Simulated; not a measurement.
**Structure optimisation: iridium, dhcp**

Theory: DFT, PBE, plane waves (420 eV) with PAW, scalar-relativistic.

k-point mesh 13×13×4, Fermi-Dirac smearing 0.05 eV, starting moments 1.00 ×4 μB. Cell and atoms relax.

Starting structure:

```yaml
crystal:
  lattice:
    - [2.7148619862, 0.0, 0.0]
    - [-1.3574309931, 2.3511394478, 0.0]
    - [0.0, 0.0, 8.8667392469]
  atoms:
    - { symbol: Ir, position: [0.0, 0.0, 0.0], spin: 1.0 }
    - { symbol: Ir, position: [0.0, 0.0, 0.5], spin: 1.0 }
    - { symbol: Ir, position: [0.3333333333, 0.6666666667, 0.25], spin: 1.0 }
    - { symbol: Ir, position: [0.6666666667, 0.3333333333, 0.75], spin: 1.0 }
hamiltonian:
  xc: pbe
  pseudopotentials:
    kind: paw
    paw:
      Ir: "pseudopotentials/Ir.paw"
basis:
  ecutwfc: 420
  fft_grid_basis: typed
kpoints:
  mp_grid: { grid: [13, 13, 4], shift: [0, 0, 0] }
magnetization:
  spin_polarized: true
scf:
  occupations: { method: fermi_dirac, width: 0.05 }
relax:
  max_steps: 60
  f_tol: 0.01
  cell: {}
```

Problem. What cell does the relaxation end in?

Solution. P6_3/mmc with a = 2.738 Å, c = 8.952 Å (c/a = 3.269); 14.53 Å³ per atom against 14.15 at the start (2.7 %).

Problem. How much energy does the relaxation gain?

Solution. 11.4 meV per atom.

Path of the relaxation (the plane waves are chosen anew near the end, which can shift the energy a little):

```csv
step,E − E(final) (meV/atom),V (Å³/atom),P (GPa),max force (eV/Å)
0,11.38,14.149,9.83,0.000
1,0.32,14.571,-0.96,0.000
2,0.18,14.531,-0.01,0.000
3,0.00,14.531,-0.03,0.000
```

Problem. Which magnetic state does it end in?

Solution. non-magnetic.

Time and hardware: a run of the PBE relaxation behind this (4 atoms in its input) took 58 s of wall time on 2 threads of Intel Xeon Platinum 8259CL (Skylake/Cascade Lake), with a peak memory of 0.56 GiB. Command: `dft run input.yaml --threads 2 --pin off --max-ram 6144MiB --backend cpu --events-out ev --progress --plain --runs-dir out`. The host was shared, so the time is rough. The program was a development build.
